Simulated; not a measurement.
The calculation used DFT PBE, scalar-relativistic, plane waves, PAW. All cells share a 420 eV cutoff and Γ-centred k meshes spaced at most about 0.3 Å⁻¹ (about 0.25 or finer for metals, 2π included). No spin polarisation.

Each guess is relaxed in cell and atoms at zero pressure, on a coarse mesh first where it starts far from rest and then on a converged one. The steps can't lower the symmetry of the start, but it can rise. Energies are static (0 K, no zero-point motion).

Two unrelaxed guesses for TaMo2Au2:

A.

```
CELL_PARAMETERS angstrom
3.99021 0.00000 0.00000
-1.99510 3.45562 0.00000
0.00000 0.00000 7.03089
ATOMIC_POSITIONS crystal
Ta 0.00000 0.00000 0.50000
Mo 0.00000 0.00000 0.16536
Mo 0.00000 0.00000 0.83464
Au 0.33333 0.66667 0.00000
Au 0.66667 0.33333 0.00000
```

B.

```
CELL_PARAMETERS angstrom
4.16528 0.00000 0.00000
-2.08264 3.60723 0.00000
0.00000 0.00000 6.89111
ATOMIC_POSITIONS crystal
Ta 0.00000 0.00000 0.00000
Mo 0.66667 0.33333 0.36427
Mo 0.33333 0.66667 0.63573
Au 0.66667 0.33333 0.72692
Au 0.33333 0.66667 0.27308
```

Question: Which guess leads to the lower structure, and by how much?

Answer: B ends lower, by 1.43 eV/atom. A: P6/mmm at 19.4 Å³/atom → P6/mmm at 25.3 Å³/atom; B: P-3m1 at 20.7 Å³/atom → P-3m1 at 17.5 Å³/atom. Counting all near atoms (those within 1.25 times the shortest distance at each site; a plus sign parts nearer from farther groups), the end of A has Ta 2, Mo 2+6, Au 3+6 and the end of B has Ta 12, Mo 3+9, Au 12. End of A. Conventional cell: a = 4.502 Å, c = 7.220 Å. Ta has 2 Mo at 2.39 Å; around Mo lie 1 Ta at 2.39 Å, 1 Mo at 2.45 Å and 6 Au at 2.87 Å; Au has 3 Au at 2.60 Å and 6 Mo at 2.87 Å. End of B. Conventional cell: a = 2.990 Å, c = 11.285 Å. Ta has 6 Au at 2.91 Å and 6 Ta at 2.99 Å; Mo has 3 Mo at 2.52 Å, 3 Au at 2.94 Å and 6 Mo at 2.99 Å; Au is surrounded by 3 Ta at 2.91 Å, 3 Mo at 2.94 Å and 6 Au at 2.99 Å.

Ends held by symmetry can be saddle points. Even the lowest of the cells shown lies +0.22 eV/atom against the elements. Spin–orbit coupling, which can matter for Au and Ta, is left out. Some structure types and database cells were kept out of the candidates from the start, so a known form may be missing.
